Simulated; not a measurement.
**CeAsS (element-swapped structure): how the settings move a single-point run**

How sensitive is a single-point run of CeAsS (element-swapped structure) to its settings? A reference run comes first, then two runs with altered input.

Program: an electronic-structure code. Level of theory: reference: DFT PBE, plane waves, PAW, scalar-relativistic, no spin polarisation. These are calculated values, not measurements.

2 further runs of the same task are left out: 1 for a known fault of the program, 1 that didn't finish.

## (1) Starting point

The structure is tetragonal, space group P4/nmm (No. 129). The conventional cell has a = 4.021 Å, b = 4.021 Å, c = 8.468 Å, α = 90.00°, β = 90.00°, γ = 90.00°. As (site symmetry -4m2) has 4 As at 2.84 Å and 4 Ce at 3.17 Å as nearest neighbours. S (site symmetry 4mm) has 5 Ce at 2.92 Å as nearest neighbours. Ce (site symmetry 4mm) is surrounded by 5 S at 2.92 Å and 4 As at 3.17 Å.

Structure file:

```cif
data_structure
_symmetry_space_group_name_H-M 'P4/nmm:1'
_symmetry_Int_Tables_number 129
_cell_length_a 4.0211
_cell_length_b 4.0211
_cell_length_c 8.4678
_cell_angle_alpha 90.000
_cell_angle_beta 90.000
_cell_angle_gamma 90.000
_cell_volume 136.92
loop_
_atom_site_label
_atom_site_type_symbol
_atom_site_symmetry_multiplicity
_atom_site_Wyckoff_symbol
_atom_site_fract_x
_atom_site_fract_y
_atom_site_fract_z
_atom_site_occupancy
As1 As 2 a 0.00000 0.00000 0.00000 1
S1 S 2 c 0.50000 0.00000 0.63340 1
Ce1 Ce 2 c 0.50000 0.00000 0.28880 1
```

## (2) Reference

Input file input.yaml:

```yaml
crystal:
  lattice:
    - [4.021103, 0.0, 0.0]
    - [0.0, 4.021103, 0.0]
    - [0.0, 0.0, 8.467774]
  atoms:
    - { symbol: As, position: [0.0, 0.0, 0.0] }
    - { symbol: As, position: [0.5, 0.5, 0.0] }
    - { symbol: S, position: [0.5, 0.0, 0.6334] }
    - { symbol: S, position: [0.0, 0.5, 0.3666] }
    - { symbol: Ce, position: [0.5, 0.0, 0.2888] }
    - { symbol: Ce, position: [0.0, 0.5, 0.7112] }
  symmetry: { tolerance: 0.0003 }
kpoints:
  mp_grid: { grid: [5, 5, 2], shift: [0, 0, 0] }
magnetization:
  spin_polarized: false
scf:
  occupations: { method: fermi_dirac, width: 0.1074 }
hamiltonian:
  pseudopotentials: { kind: paw }
  xc: pbe
basis:
  ecutwfc: 420
output:
  forces: true
  stress: true
  eigenvalues: true
```

On the command line:

```console
$ dft run input.yaml --threads 1 --pin off --max-ram 2560MiB --backend cpu --events-out ev --progress --plain --runs-dir out
```

## (3) A further run, with the input changed

input.yaml: that of step 2 with these lines changed.

```diff
@@ -19,7 +19,8 @@
   occupations: { method: fermi_dirac, width: 0.1074 }
+  eigensolver: { kind: davidson }
 hamiltonian:
-  pseudopotentials: { kind: paw }
+  pseudopotentials: { kind: nc, accuracy: standard }
   xc: pbe
 basis:
-  ecutwfc: 420
+  ecutwfc: "300 eV"
 output:
```

## (5) Variant: mp_grid.grid [2, 2, 1], accuracy medium

input.yaml: that of step 2 with these lines changed.

```diff
@@ -14,3 +14,3 @@
 kpoints:
-  mp_grid: { grid: [5, 5, 2], shift: [0, 0, 0] }
+  mp_grid: { grid: [2, 2, 1], shift: [0, 0, 0] }
 magnetization:
@@ -28 +28,2 @@
   eigenvalues: true
+accuracy: medium
```

(Steps that only read results are left out.)

What does the calculation give? Wanted: for each run, ending; energy change; pressure; gap; force.

The runs gave:

```csv
run,ending,energy change,pressure (GPa),gap (eV),force (eV/Å),cycles,time
reference,converged,0,-3.0,0.00,0.08,9,3.3 s
"1: eigensolver.kind davidson, pseudopotentials.kind nc, pseudopotentials.accuracy standard, ecutwfc 300 eV",refused,-,-,-,-,-,0.02 s
"2: mp_grid.grid [2, 2, 1], accuracy medium",converged,+173.9 meV/atom,-4.6,0.00,0.91,9,1.2 s
```

Residual by cycle in the longest SCF loop of each run; runs are numbered as in the table. The quantity is the density residual dr2, in eV.

```csv
cycle,reference,run 2
1,0.0693,5.05
2,0.0231,0.231
3,0.00129,0.00517
4,4.3e-4,7.6e-4
5,7.6e-5,1.2e-4
6,2.7e-5,3.1e-5
7,4.0e-6,1.4e-5
8,1.6e-7,9.5e-7
9,1.6e-8,1.3e-8
```

«mp_grid.grid [2, 2, 1], accuracy medium» moves the energy by +173.9 meV/atom. The reference has no spin polarisation; with Ce present, a magnetic state may lie lower. 1 of the 2 altered inputs did not end normally.

The reference is no final answer either: its f shells have neither a U nor exact exchange and are poorly placed; its mesh is coarse for a cell with so small a gap or none; the structure is made up and not relaxed.
